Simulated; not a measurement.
BeSe (zincblende) under strain

BeSe in the zincblende structure, relaxed with r2SCAN in a PAW code. The symmetry is F-43m (No. 216, cubic); conventional cell a = 5.162 Å, 17.19 Å³ an atom. Be has 4 Se at 2.24 Å; Se has 4 Be at 2.24 Å.

The axes x, y and z are those of this cell:
```xyz
2
Lattice="0.0000 2.5810 2.5810 2.5810 0.0000 2.5810 2.5810 2.5810 0.0000" Properties=species:S:1:pos:R:3 pbc="T T T"
Be    0.0000    0.0000    0.0000
Se    1.2905    1.2905    1.2905
```

Unstrained: The PBE gap is indirect, 2.656 eV (Γ to X), below the direct gap of 4.289 eV at Γ. r2SCAN gives an indirect gap of 3.125 eV, from Γ to X; the least direct gap is 5.036 eV at Γ. The HSE06 gap is indirect, 3.489 eV (Γ to X), below the direct gap of 5.375 eV at Γ. Meshes: PBE 8×8×8, r2SCAN 8×8×8, HSE06 6×6×6. Strains are changes of length per length. After each strain the atoms were relaxed again with r2SCAN within the symmetry that the strain leaves, so tilts or polar shifts that break it weren't tested; points keep the names that they have in the unstrained zone. No spin polarisation and no zero-point or thermal motion.

Changes of the least gap in eV (an overlap counts as a negative gap):
```json
{"strain": "epitaxial +0.5 % in the xy plane, free normal strain -0.40 %", "volume change (%)": "+0.6", "space group": "I-4m2", "PBE": "-0.060", "r2SCAN": "-0.063", "HSE06": "-0.061", "G0W0@PBE (mesh)": "-0.06", "energy rise, r2SCAN (meV/atom)": "0.4"}
{"strain": "uniaxial -0.5 % along x", "volume change (%)": "-0.5", "space group": "I-4m2", "PBE": "-0.052", "r2SCAN": "-0.053", "HSE06": "-0.053", "G0W0@PBE (mesh)": "-0.05", "energy rise, r2SCAN (meV/atom)": "0.2"}
{"strain": "isotropic -5.0 % on every length", "volume change (%)": "-14.3", "space group": "F-43m", "PBE": "-0.377", "r2SCAN": "-0.375", "HSE06": "-0.392", "G0W0@PBE (mesh)": "-0.41", "energy rise, r2SCAN (meV/atom)": "111.4"}
{"strain": "isotropic -1.0 % on every length", "volume change (%)": "-3.0", "space group": "F-43m", "PBE": "-0.066", "r2SCAN": "-0.065", "HSE06": "-0.068", "G0W0@PBE (mesh)": "-0.07", "energy rise, r2SCAN (meV/atom)": "4.0"}
{"strain": "uniaxial -4.0 % along z", "volume change (%)": "-4.0", "space group": "I-4m2", "PBE": "-0.416", "r2SCAN": "-0.428", "HSE06": "-0.432", "G0W0@PBE (mesh)": "-0.43", "energy rise, r2SCAN (meV/atom)": "11.9"}
```
Unstrained, G0W0@PBE with 143 empty bands, a screening cutoff of 150 eV and a 6×6×6 mesh gives 3.82 eV on its mesh; the band count follows the volume. G0W0 values are finite-basis, finite-mesh values.

Epitaxial +0.5 % in the xy plane, free normal strain -0.40 %. HSE06: the gap goes from 3.489 to 3.428 eV (-0.061 eV); with r2SCAN the top three valence levels at Γ, degenerate before, become 1+2 from the top over 49 meV. Stress change with r2SCAN, compression positive: xx -0.71, yy -0.71, zz +0.01 GPa.

Uniaxial -0.5 % along x, other directions held. HSE06: the gap goes from 3.489 to 3.436 eV (-0.053 eV); with r2SCAN the top three valence levels at Γ, degenerate before, become 1+2 from the top over 28 meV. Stress change with r2SCAN, compression positive: xx +0.68, yy +0.27, zz +0.27 GPa.

Isotropic -5.0 % on every length. HSE06: the gap goes from 3.489 to 3.097 eV (-0.392 eV). Stress change with r2SCAN, compression positive: xx +16.48, yy +16.48, zz +16.48 GPa. For HSE06, dE_g/d ln V = 2.5 eV over this step.

Isotropic -1.0 % on every length. HSE06: the gap goes from 3.489 to 3.421 eV (-0.068 eV). Stress change with r2SCAN, compression positive: xx +2.55, yy +2.55, zz +2.55 GPa. For HSE06, dE_g/d ln V = 2.3 eV over this step.

Uniaxial -4.0 % along z, other directions held. HSE06: the gap goes from 3.489 to 3.057 eV (-0.432 eV); with r2SCAN the top three valence levels at Γ, degenerate before, become 1+2 from the top over 217 meV. Stress change with r2SCAN, compression positive: xx +2.44, yy +2.44, zz +5.64 GPa.

The runs are scalar-relativistic, without spin-orbit coupling.

The meshes of the hybrids are coarse, so their gaps aren't converged to the digits shown.

The splittings at Γ are without spin-orbit coupling, which regroups them where it is of like size or larger.

Timing: 24 timed runs behind this (inputs of 2 atoms) took 2.6 s to 7.1 min of wall time each (median 56 s), on 2 threads (processor not recorded). Of these: PBE single point (6 runs), 2.6 to 5.1 s each; r2SCAN single point (6 runs), 4.6 to 12 s each; HSE06 single point (6 runs), 1.7 to 2.8 min each. Launch command: `dft run input.yaml --threads 2 --pin off --max-ram 2211MiB --backend cpu --events-out ev --progress --plain --runs-dir out`. Each time covers all that its run computed. The program was a development build.
